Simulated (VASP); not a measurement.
# LuSb in VASP: one cell, several levels of theory

The task here is to estimate one member of a computed series from the others.

Code: VASP 6.6.1. PAW datasets, plane waves. Note: simulated data, non-magnetic, for a generated structure that need not be the stable one.

### Starting point

The cell comes from an earlier relaxation with r2SCAN in another program.

The symmetry is F-43m (No. 216, cubic); conventional cell a = 6.804 Å, 39.37 Å³ an atom. Lu has 4 Sb at 2.95 Å; Sb has 4 Lu at 2.95 Å.

Coordinates:

Space group F-43m (No. 216). a = 6.804 Å, b = 6.804 Å, c = 6.804 Å, α = 90.00°, β = 90.00°, γ = 90.00°
```csv
atom,site,symmetry,x,y,z
Lu,4a,-43m,0.0000,0.0000,0.0000
Sb,4d,-43m,0.2500,0.2500,0.7500
```

The first run:

The input, INCAR:

```
ENCUT = 520.000000
SIGMA = 0.020000
EDIFF = 1.00e-07
GGA = PE
PREC = Accurate
IBRION = -1
ISIF = 2
ISMEAR = -1
NBANDS = 14
NELM = 120
NSW = 0
LASPH = .TRUE.
LCHARG = .FALSE.
LWAVE = .FALSE.
LREAL = .FALSE.
```

The input, KPOINTS:

```
KPOINTS created by Atomic Simulation Environment
0
Gamma
6 6 6
0 0 0
```

The input, KPOINTS_OPT:

```
special points
6
Reciprocal
0.0000000000 0.0000000000 0.0000000000 1
0.5000000000 0.0000000000 0.5000000000 1
0.5000000000 0.2500000000 0.7500000000 1
0.3750000000 0.3750000000 0.7500000000 1
0.5000000000 0.5000000000 0.5000000000 1
0.6250000000 0.2500000000 0.6250000000 1
```

The input, POSCAR:

```
Lu Sb
 1.0000000000000000
     0.0000000000000000    3.4020389097477972    3.4020389097477972
     3.4020389097477972    0.0000000000000000    3.4020389097477972
     3.4020389097477972    3.4020389097477972    0.0000000000000000
 Lu  Sb
   1   1
Cartesian
  0.0000000000000000  0.0000000000000000  0.0000000000000000
  1.7010194548738986  1.7010194548738986  1.7010194548738986
```

The run uses the recommended PBE PAW datasets (14 valence electrons a neutral cell).

Run with:

```console
mpirun -np 1 vasp_std
```

Steps of the session up to this table: PBE at this geometry; Single point with r2SCAN; PBEsol at this geometry; Single point with PBE+SOC.

One of the session's tables, all rows but one given; the rest of the session is left out.

| level | gap (eV) |
| --- | --- |
| PBE | 1.54 |
| r2SCAN | 1.85 |
| PBEsol | ? |
| PBE+SOC | 1.46 |

Q: Estimate the row for PBEsol from the others.

As computed: gap (eV): 1.48. In the column «gap (eV)» it lies between PBE+SOC (1.46) and PBE (1.54).

In words: The gap spans 1.46 eV (PBE+SOC) to 1.85 eV (r2SCAN). Spin-orbit coupling changes the PBE gap by -0.08 eV. Leaving spin-orbit runs aside: At this one volume the pressure spans -1.0 GPa (PBEsol) to 0.7 GPa (PBE): PBE wants the largest cell and PBEsol the smallest.

Timing: 4 timed runs behind this (inputs of 2 atoms) took 23 s to 3 min of wall time each, on one MPI rank of Intel Xeon Platinum 8488C. Of these: PBEsol single point, 23 s; PBE single point, 27 s; r2SCAN single point, 74 s. Launch command of the longest: `mpirun -np 1 vasp_ncl`. The times give a sense of scale, and aren't a controlled comparison. The hosts were shared, so the times are rough.
